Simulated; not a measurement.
# MoS2: the cell at several levels of theory, part 2 of 3

Plane waves. Earlier steps stand in the parts before.

### Step 4. Relaxation with PBEsol

It starts from the cell of step 2.

File input.yaml:

```yaml
crystal:
  lattice:
    - [3.1852094995, 0.0, 0.0]
    - [-1.5926047497, 2.7584723429, 0.0]
    - [0.0, 0.0, 30.5725179208]
  atoms:
    - { symbol: Mo, position: [0.3333333333, 0.6666666667, 0.2943820337] }
    - { symbol: S, position: [0.6666666667, 0.3333333333, 0.3454923533] }
    - { symbol: S, position: [0.6666666667, 0.3333333333, 0.243271714] }
  periodic: [true, true, false]
kpoints:
  mp_grid: { grid: [12, 12, 1] }
hamiltonian:
  xc: pbesol
scf:
  occupations: { method: fermi_dirac, width: 0.02 }
relax:
  f_tol: 0.005
  cell: {}
```

The log of the run, shortened:

```text
[...]
Pseudopotentials: kind: paw
Pseudopotential: Mo, paw, valence charge 14, recommended cutoff 420 eV (normal), Mo.paw
Pseudopotential: S, paw, valence charge 6, recommended cutoff 420 eV (normal), S.paw
Functional definition: PBEsol
[...]
Crystal: 3 atoms, lattice volume = 268.620 Å³
Basis set: ecut = 420 eV, 5275 PW (Γ), exchange–correlation on 48×48×432 points (8 copies of the dense FFT grid, shifted against one another)
[...]
  cell:  # Å, volume = 261.1418 Å³
    - [3.1405612786734998, -2.846281532476458e-11, 0.0]
    - [-1.5702806393121, 2.719805849487222, 0.0]
    - [0.0, 0.0, 30.5725179208]
  atoms:
    - { symbol: Mo, position: [0.33333333333333326, 0.6666666666666666, 0.29438203366666654] }
    - { symbol: S, position: [0.6666666666666665, 0.3333333333333333, 0.34535878548670224] }
    - { symbol: S, position: [0.6666666666666665, 0.3333333333333333, 0.24340528184663085] }
```

Wall time 41 s (1 × NVIDIA H100 80GB HBM3 with 2 threads of AMD EPYC 7R13 (Zen 3), shared host); peak host memory 1.3 GiB.

The steps:

```
step  energy change (meV/atom)  largest force (eV/Å)  area (Å²/atom)
   1                       0.0                0.3642           2.929
   2                      -8.4                0.0042           2.834
   3                      -8.5                0.0220           2.849
   4                      -8.5                0.0024           2.847
   5                      -8.5                0.0023           2.847
```

The table lists every geometry solved, with passes on a fresh basis, whose energies don't compare exactly with the rows above.

```
                       before  after    change
                a (Å)   3.185  3.141   -1.40 %
       area (Å²/atom)   2.929  2.847   -2.78 %
shortest distance (Å)   2.413  2.391   -0.92 %
        thickness (Å)   3.125  3.117  -0.008 Å
```

### Step 5. Relaxing with LDA

It starts from the cell of step 2.

Edit input.yaml of step 4 so:

```diff
@@ -13,3 +13,3 @@
 hamiltonian:
-  xc: pbesol
+  xc: lda
 scf:
```

The log of the run:

```text
Engine: dft, x86_64-unknown-linux-gnu
Pseudopotentials: kind: paw
Pseudopotential: Mo, paw, valence charge 14, recommended cutoff 420 eV (normal), Mo.paw
Pseudopotential: S, paw, valence charge 6, recommended cutoff 420 eV (normal), S.paw
Functional definition: SPW92
  exchange = slater_x
  correlation = pw_c
Crystal: 3 atoms, lattice volume = 268.620 Å³
Basis set: ecut = 420 eV, 5275 PW (Γ)
Bands: 17, of which v1, the nominal top of the filled ones, is band 13 counted from 1 (12 counted from 0)
Symmetry: 12 space group operations
Space group: P-6m2 (ITA 187), of the structure as read, at distance tolerance 6.5e-5 Å
k-points: 19 of 144 (time reversal used)
Non-local potential: Mo, projectors of the file, l = 0: 3, l = 1: 2, l = 2: 2, l = 3: 1
Non-local potential: S, projectors of the file, l = 0: 2, l = 1: 2, l = 2: 2
PAW form: soft (Blöchl's): semilocal exchange-correlation on the pseudo side does not see the compensation charge
PAW frozen core: Mo, regenerated for the run's functional, and the local potential with it (the file was generated under x = pbe(κ = 0.804, μ = 0.2195149727645171), c = pbe(β = 0.06672455060314922))
PAW frozen core: S, regenerated for the run's functional, and the local potential with it (the file was generated under x = pbe(κ = 0.804, μ = 0.2195149727645171), c = pbe(β = 0.06672455060314922))
PAW one-centre angular grid: Mo, 590 points (default); XC on 64 Gauss nodes
PAW one-centre angular grid: S, 110 points (default); XC on 64 Gauss nodes
Initial density: superposition of atomic densities (neutral atoms: chi_scale 0, normalization atom), corrected by the library's trained network
Initial wavefunctions: pseudopotential atomic-orbital guess
Functional: x = slater, c = lda
SCF iter   1: F=—  HF=-6584.716934 eV  |F-HF|=—  |Δ(HF+E_count)|=         —  Δρ=3.59e-3  dr2=3.29e-2  ethr=1.77e-3  ⟨swp⟩=15.4  Hψ=3336  notcnv=0
preconditioner: auto → none  [insulator: Δε(μ)=1.607 eV  Ē_g=7.948 eV  σ=0.020 eV  W_gap=1.00  n_scr=16 (ndim 8)  ℏωp=9.6 eV  f_vac=0.770  D(μ)=0.00/eV (n_scr^D=0)  ε∞_Penn≈2.5]
SCF iter   2: F=—  HF=-6584.735259 eV  |F-HF|=—  |Δ(HF+E_count)|=   1.83e-2  Δρ=4.17e-3  dr2=1.35e-1  ethr=1.27e-4  ⟨swp⟩=4.8  Hψ=1039  notcnv=0
SCF iter   3: F=—  HF=-6584.717601 eV  |F-HF|=—  |Δ(HF+E_count)|=   1.77e-2  Δρ=1.51e-3  dr2=6.08e-3  ethr=1.27e-4  ⟨swp⟩=3.5  Hψ=671  notcnv=0
SCF iter   4: F=—  HF=-6584.717727 eV  |F-HF|=—  |Δ(HF+E_count)|=   1.26e-4  Δρ=2.52e-4  dr2=2.35e-4  ethr=2.34e-5  ⟨swp⟩=2.3  Hψ=697  notcnv=0
SCF iter   5: F=—  HF=-6584.717782 eV  |F-HF|=—  |Δ(HF+E_count)|=   5.52e-5  Δρ=5.25e-5  dr2=9.67e-6  ethr=9.03e-7  ⟨swp⟩=2.6  Hψ=624  notcnv=0
SCF iter   6: F=—  HF=-6584.717878 eV  |F-HF|=—  |Δ(HF+E_count)|=   9.53e-5  Δρ=2.52e-5  dr2=2.26e-6  ethr=3.72e-8  ⟨swp⟩=3.0  Hψ=609  notcnv=0
SCF iter   7: F=-6584.717877 eV  HF=-6584.717877 eV  |F-HF|=1.95e-9  |Δ(HF+E_count)|=   1.32e-7  Δρ=2.57e-6  dr2=8.30e-9  ethr=3.85e-10  ⟨swp⟩=6.0  Hψ=2038  notcnv=0
SCF 1 converged in 7 iterations: F = -6584.717877 eV  dr2 = 8.30e-9
relax step   1: F+E_penalty+E_count = -6584.71787745 eV  Δ(F+E_penalty+E_count) = +0.000e0 eV  max|allowed force component| = 6.076e-1 eV/Å  Δτ_max = 0.0000 Å  P = -4.634 N/m  Ω = 268.620 Å³  fix = [c, alpha, beta]  reactions: c -0.000 N/m  (7 SCF iters, dr2 threshold 1.00e-7 eV, accepted)
Crystal: 3 atoms, lattice volume = 256.198 Å³
Basis set: ecut = 420 eV, 4975 PW (Γ)
Initial density: handed on by an earlier stage of this run
Initial wavefunctions: those handed on with the density
iter 1 solved again at ethr=9.89e-5 eV; its pass at ethr=3.10e-3 eV (dr2=2.57e-2 eV) is discarded
SCF iter   1: F=—  HF=-6584.782293 eV  |F-HF|=—  |Δ(HF+E_count)|=         —  Δρ=1.78e-3  dr2=2.80e-2  ethr=9.89e-5  ⟨swp⟩=3.1  Hψ=3329  notcnv=0
preconditioner: auto → Resta (q_TF=auto, 1.863 Å⁻¹)  ε∞=2.4  [insulator: Δε(μ)=1.888 eV  Ē_g=8.303 eV  σ=0.020 eV  W_gap=1.00  n_scr=18 (ndim 8)  ℏωp=9.8 eV  f_vac=0.769  D(μ)=0.00/eV (n_scr^D=0)  ε∞_Penn≈2.4  vacuum switching on, ρ_ref=5.0e-3 e/Å³]
SCF iter   2: F=—  HF=-6584.779086 eV  |F-HF|=—  |Δ(HF+E_count)|=   3.21e-3  Δρ=1.65e-3  dr2=1.51e-2  ethr=9.89e-5  ⟨swp⟩=3.6  Hψ=640  notcnv=0
SCF iter   3: F=—  HF=-6584.776938 eV  |F-HF|=—  |Δ(HF+E_count)|=   2.15e-3  Δρ=5.14e-4  dr2=1.46e-3  ethr=5.79e-5  ⟨swp⟩=3.4  Hψ=638  notcnv=0
SCF iter   4: F=—  HF=-6584.776727 eV  |F-HF|=—  |Δ(HF+E_count)|=   2.11e-4  Δρ=2.19e-4  dr2=1.64e-4  ethr=5.60e-6  ⟨swp⟩=2.9  Hψ=589  notcnv=0
SCF iter   5: F=—  HF=-6584.776814 eV  |F-HF|=—  |Δ(HF+E_count)|=   8.73e-5  Δρ=4.65e-5  dr2=1.53e-5  ethr=6.31e-7  ⟨swp⟩=3.6  Hψ=667  notcnv=0
SCF iter   6: F=—  HF=-6584.776813 eV  |F-HF|=—  |Δ(HF+E_count)|=   1.29e-6  Δρ=1.29e-5  dr2=7.18e-7  ethr=5.88e-8  ⟨swp⟩=2.7  Hψ=579  notcnv=0
SCF iter   7: F=-6584.776813 eV  HF=-6584.776813 eV  |F-HF|=4.00e-10  |Δ(HF+E_count)|=   2.86e-8  Δρ=1.66e-6  dr2=5.71e-9  ethr=1.15e-9  ⟨swp⟩=7.4  Hψ=1656  notcnv=0
SCF 2 converged in 7 iterations: F = -6584.776813 eV  dr2 = 5.71e-9
relax step   2: F+E_penalty+E_count = -6584.77681266 eV  Δ(F+E_penalty+E_count) = -5.894e-2 eV  max|allowed force component| = 4.603e-2 eV/Å  Δτ_max = 0.0087 Å  P = +0.638 N/m  Ω = 256.198 Å³  energy of the carried Pulay correction = +2.054e-4 eV  fix = [c, alpha, beta]  reactions: c +0.000 N/m  (7 SCF iters, dr2 threshold 3.00e-7 eV, accepted)
Crystal: 3 atoms, lattice volume = 257.985 Å³
Basis set: ecut = 420 eV, 4999 PW (Γ)
iter 1 solved again at ethr=1.95e-6 eV; its pass at ethr=3.10e-3 eV (dr2=5.06e-4 eV) is discarded
SCF iter   1: F=—  HF=-6584.777695 eV  |F-HF|=—  |Δ(HF+E_count)|=         —  Δρ=2.37e-4  dr2=4.33e-4  ethr=1.95e-6  ⟨swp⟩=4.7  Hψ=3238  notcnv=0
preconditioner: auto → Resta (q_TF=auto, 1.861 Å⁻¹)  ε∞=2.4  [insulator: Δε(μ)=1.854 eV  Ē_g=8.275 eV  σ=0.020 eV  W_gap=1.00  n_scr=18 (ndim 8)  ℏωp=9.8 eV  f_vac=0.770  D(μ)=0.00/eV (n_scr^D=0)  ε∞_Penn≈2.4  vacuum switching on, ρ_ref=5.0e-3 e/Å³]
SCF iter   2: F=—  HF=-6584.777626 eV  |F-HF|=—  |Δ(HF+E_count)|=   6.84e-5  Δρ=1.87e-4  dr2=1.62e-4  ethr=1.67e-6  ⟨swp⟩=2.7  Hψ=500  notcnv=0
SCF iter   3: F=—  HF=-6584.777699 eV  |F-HF|=—  |Δ(HF+E_count)|=   7.27e-5  Δρ=8.50e-5  dr2=4.91e-5  ethr=6.25e-7  ⟨swp⟩=2.9  Hψ=572  notcnv=0
SCF iter   4: F=—  HF=-6584.777693 eV  |F-HF|=—  |Δ(HF+E_count)|=   5.79e-6  Δρ=4.38e-5  dr2=1.20e-5  ethr=1.89e-7  ⟨swp⟩=1.9  Hψ=411  notcnv=0
SCF iter   5: F=-6584.777692 eV  HF=-6584.777692 eV  |F-HF|=5.13e-8  |Δ(HF+E_count)|=   1.13e-6  Δρ=7.72e-6  dr2=1.36e-7  ethr=1.15e-9  ⟨swp⟩=6.8  Hψ=2061  notcnv=0
SCF 3 converged in 5 iterations: F = -6584.777692 eV  dr2 = 1.36e-7
relax step   3: F+E_penalty+E_count = -6584.77769204 eV  Δ(F+E_penalty+E_count) = -8.794e-4 eV  max|allowed force component| = 1.170e-2 eV/Å  Δτ_max = 0.0022 Å  P = -0.067 N/m  Ω = 257.985 Å³  energy of the carried Pulay correction = +1.752e-4 eV  fix = [c, alpha, beta]  reactions: c -0.000 N/m  (5 SCF iters, dr2 threshold 3.00e-7 eV, accepted)
Crystal: 3 atoms, lattice volume = 257.711 Å³
iter 1 solved again at ethr=3.78e-8 eV; its pass at ethr=3.10e-3 eV (dr2=9.82e-6 eV) is discarded
SCF iter   1: F=—  HF=-6584.777633 eV  |F-HF|=—  |Δ(HF+E_count)|=         —  Δρ=5.20e-5  dr2=8.05e-6  ethr=3.78e-8  ⟨swp⟩=4.6  Hψ=3219  notcnv=0
preconditioner: auto → Resta (q_TF=auto, 1.862 Å⁻¹)  ε∞=2.4  [insulator: Δε(μ)=1.863 eV  Ē_g=8.276 eV  σ=0.020 eV  W_gap=1.00  n_scr=18 (ndim 8)  ℏωp=9.8 eV  f_vac=0.770  D(μ)=0.00/eV (n_scr^D=0)  ε∞_Penn≈2.4  vacuum switching on, ρ_ref=5.0e-3 e/Å³]
SCF iter   2: F=—  HF=-6584.777727 eV  |F-HF|=—  |Δ(HF+E_count)|=   9.44e-5  Δρ=2.18e-5  dr2=1.09e-6  ethr=3.10e-8  ⟨swp⟩=2.6  Hψ=549  notcnv=0
SCF iter   3: F=—  HF=-6584.777727 eV  |F-HF|=—  |Δ(HF+E_count)|=   2.71e-7  Δρ=8.66e-6  dr2=3.80e-7  ethr=4.17e-9  ⟨swp⟩=3.7  Hψ=690  notcnv=0
SCF iter   4: F=—  HF=-6584.777727 eV  |F-HF|=—  |Δ(HF+E_count)|=   1.95e-8  Δρ=5.91e-6  dr2=2.20e-7  ethr=1.46e-9  ⟨swp⟩=3.2  Hψ=593  notcnv=0
SCF iter   5: F=—  HF=-6584.777727 eV  |F-HF|=—  |Δ(HF+E_count)|=   3.19e-8  Δρ=2.11e-6  dr2=3.12e-8  ethr=8.47e-10  ⟨swp⟩=1.8  Hψ=404  notcnv=0
SCF iter   6: F=-6584.777727 eV  HF=-6584.777727 eV  |F-HF|=7.25e-10  |Δ(HF+E_count)|=   1.21e-9  Δρ=5.98e-7  dr2=9.20e-10  ethr=3.29e-11  ⟨swp⟩=7.3  Hψ=1671  notcnv=0
SCF 4 converged in 6 iterations: F = -6584.777727 eV  dr2 = 9.20e-10
relax step   4: F+E_penalty+E_count = -6584.77772701 eV  Δ(F+E_penalty+E_count) = -3.497e-5 eV  max|allowed force component| = 4.549e-3 eV/Å  Δτ_max = 0.0014 Å  P = -0.005 N/m  Ω = 257.711 Å³  energy of the carried Pulay correction = +1.798e-4 eV  fix = [c, alpha, beta]  reactions: c -0.000 N/m  (6 SCF iters, dr2 threshold 8.55e-9 eV, accepted)
Initial wavefunctions: pseudopotential atomic-orbital guess (no wavefunctions were taken with the density)
iter 1 solved again at ethr=2.41e-7 eV; its pass at ethr=3.10e-3 eV (dr2=6.26e-5 eV) is discarded
SCF iter   1: F=—  HF=-6584.777466 eV  |F-HF|=—  |Δ(HF+E_count)|=         —  Δρ=1.24e-5  dr2=4.19e-8  ethr=2.41e-7  ⟨swp⟩=6.6  Hψ=5138  notcnv=0
eigensolver tolerance schedule: the retry pair's looser diagonalisation over-reported the residual by 1491.07 of it (diagonalisation noise at 0.13 of the residual, at the tolerance the schedule requests for it); recorded, not acted on — ethr = c·dr2/N_el stays at c = 1.0e-1
preconditioner: auto → Resta (q_TF=auto, 1.862 Å⁻¹)  ε∞=2.4  [insulator: Δε(μ)=1.862 eV  Ē_g=8.276 eV  σ=0.020 eV  W_gap=1.00  n_scr=18 (ndim 8)  ℏωp=9.8 eV  f_vac=0.770  D(μ)=0.00/eV (n_scr^D=0)  ε∞_Penn≈2.4  vacuum switching on, ρ_ref=5.0e-3 e/Å³]
SCF iter   2: F=—  HF=-6584.777572 eV  |F-HF|=—  |Δ(HF+E_count)|=   1.06e-4  Δρ=6.79e-6  dr2=2.47e-8  ethr=1.61e-10  ⟨swp⟩=5.0  Hψ=1113  notcnv=0
SCF iter   3: F=—  HF=-6584.777572 eV  |F-HF|=—  |Δ(HF+E_count)|=   1.44e-8  Δρ=3.24e-6  dr2=3.09e-8  ethr=9.52e-11  ⟨swp⟩=3.5  Hψ=650  notcnv=0
SCF iter   4: F=—  HF=-6584.777572 eV  |F-HF|=—  |Δ(HF+E_count)|=   2.08e-9  Δρ=4.20e-7  dr2=1.03e-9  ethr=9.52e-11  ⟨swp⟩=2.3  Hψ=403  notcnv=0
SCF iter   5: F=—  HF=-6584.777572 eV  |F-HF|=—  |Δ(HF+E_count)|=  1.30e-10  Δρ=1.28e-7  dr2=2.97e-11  ethr=3.95e-12  ⟨swp⟩=3.0  Hψ=659  notcnv=0
SCF iter   6: F=-6584.777572 eV  HF=-6584.777572 eV  |F-HF|=1.64e-11  |Δ(HF+E_count)|=  4.00e-11  Δρ=6.06e-8  dr2=1.55e-11  ethr=1.00e-12  ⟨swp⟩=12.3  Hψ=2548  notcnv=0
SCF 5 converged in 6 iterations: F = -6584.777572 eV  dr2 = 1.55e-11
relax step   5: F+E_penalty+E_count = -6584.77757182 eV  Δ(F+E_penalty+E_count) = +1.552e-4 eV  max|allowed force component| = 4.507e-3 eV/Å  Δτ_max = 0.0000 Å  P = -0.007 N/m  Ω = 257.711 Å³  fix = [c, alpha, beta]  reactions: c -0.000 N/m  stress off target by 7.01e-3 N/m on what of the cell is left free  SCF on the basis re-selected at this cell (its energy is not comparable with the rows above)  (6 SCF iters)
basis re-selected at this cell: Δ(F+E_penalty+E_count) = +1.552e-4 eV, ΔP = -0.002 N/m vs the last step (what re-selecting the basis moved, of the pressure what is left beyond the Pulay correction that the steps carried, after the strain that the cell walked since its last selection, with what the two solves' SCF thresholds leave and, on support functions, any second-order correction that the steps lacked; it is no measure of the basis error at this ecutwfc). This SCF's stress stands 7.01e-3 N/m from its target on what of the cell is left free (relax.cell.stress_2d_tol is 5.00e-2 N/m) and its largest allowed force component is 4.51e-3 eV/Å (relax.f_tol is 5.00e-3 eV/Å): within both
SCF converged after 6 iterations
Free energy (F): -6584.777572 eV
Harris-Foulkes:  -6584.777572 eV  (|F-HF|=1.64e-11)
Internal energy: -6584.777572 eV  (E = F + TS)
E sigma→0 (E₀):  -6584.777572 eV
Fermi energy:    -5.233315 eV
--- Per-component energies (eV) ---
  E_band       = -581.592579
  E_kinetic    = 659.552202
  E_local      = -46939.921597  (includes V_loc(G=0)·N_el)
  E_nonlocal   = 206.358633
  E_hartree    = 23028.441667
  E_xc         = -376.583721
  E_vxc        = -406.267478  (∫ρ·V_xc dr)
  E_paw        = -4226.891893  (= ΣΔE_a)
  E_vpaw       = -158.198000  (= ΣTr[D̂ρ^β])
  E_aug_tail   = 0.000021  (compensation charges beyond the density's cutoff)
  E_ewald      = 21063.487904
  E_core_change = 0.779211  (= ΣΔE_core)
  E_smearing   = -0.000000  (= −TS)
  E_closure    = -0.000000  (closes the sum)
  Σ components = -6584.777572   (vs F -6584.777572, Δ=0.00e0)
--- Forces (eV/Å), atoms counted from 1 ---
  atom   1  Mo    -0.00000000     0.00000000     0.00000000
  atom   2  S     -0.00000000     0.00000000    -0.00450664
  atom   3  S      0.00000000     0.00000000     0.00450664
  max |Σ_I F_I| component: 7.40e-17 eV/Å
--- 2D stress c σ (N/m, compression-positive) ---
       -0.007013      -0.000000       0.000000
        0.000000      -0.007013       0.000000
        0.000000       0.000000       0.000000
  P = ½ c Tr σ = -0.0070 N/m
--- Band table (eV; the first three rows and the last of 19) ---
  k-point 0: bands = ["-66.7821", "-41.0416", "-40.7461", "-40.7461", "-20.4324", "-19.0326", "-11.9915", "-8.7988", "-8.7988", "-8.0493", "-7.6153", "-7.6153", "-6.2693", "-3.2047", "-3.2047", "-2.9158", "-2.9158"]
  k-point 1: bands = ["-66.7788", "-41.0352", "-40.7783", "-40.7533", "-20.3194", "-18.9873", "-11.8654", "-9.0395", "-8.6800", "-8.5250", "-7.7919", "-7.3031", "-6.3056", "-3.3583", "-3.2484", "-3.0453", "-3.0105"]
  k-point 2: bands = ["-66.7697", "-41.0177", "-40.8655", "-40.7730", "-19.9974", "-18.8586", "-11.5524", "-9.5812", "-9.2025", "-8.3482", "-8.2055", "-7.2092", "-6.5093", "-3.7823", "-3.4357", "-3.3426", "-2.5701"]
  k-point 18: bands = ["-66.7260", "-41.0968", "-41.0431", "-40.9334", "-18.0376", "-18.0286", "-11.8384", "-10.9385", "-10.3984", "-9.7040", "-9.1230", "-8.3307", "-6.1643", "-4.3020", "-3.1114", "-2.3714", "-0.9191"]
--- Relaxed structure (4 steps of the walk, 4 accepted, 1 SCFs on fresh bases) ---
  F+E_penalty+E_count = -6584.77757182 eV   max|allowed force component| = 4.507e-3 eV/Å   (the final SCF, on the basis selected at the relaxed cell)
  cell:  # Å, volume = 257.7110 Å³
    - [3.1198632463725264, -2.8275230171442818e-11, 0.0]
    - [-1.559931623161776, 2.7018808277061344, 0.0]
    - [0.0, 0.0, 30.5725179208]
  atoms:
    - { symbol: Mo, position: [0.3333333333333333, 0.6666666666666667, 0.2943820336666667] }
    - { symbol: S, position: [0.6666666666666666, 0.3333333333333333, 0.345182017452418] }
    - { symbol: S, position: [0.6666666666666666, 0.3333333333333333, 0.2435820498809154] }
```

It took 34 s on 1 × NVIDIA H100 80GB HBM3 with 2 threads of AMD EPYC 7R13 (Zen 3), shared host; peak host memory 1.3 GiB.

Step by step:

```
step  energy change (meV/atom)  largest force (eV/Å)  area (Å²/atom)
   1                       0.0                0.6076           2.929
   2                     -19.6                0.0460           2.793
   3                     -19.9                0.0117           2.813
   4                     -19.9                0.0045           2.810
   5                     -19.9                0.0045           2.810
```

The table lists every geometry solved, with passes on a fresh basis, whose energies don't compare exactly with the rows above.

```
                       before  after    change
                a (Å)   3.185  3.120   -2.05 %
       area (Å²/atom)   2.929  2.810   -4.06 %
shortest distance (Å)   2.413  2.378   -1.44 %
        thickness (Å)   3.125  3.106  -0.019 Å
```

[end of part 2 of 3]
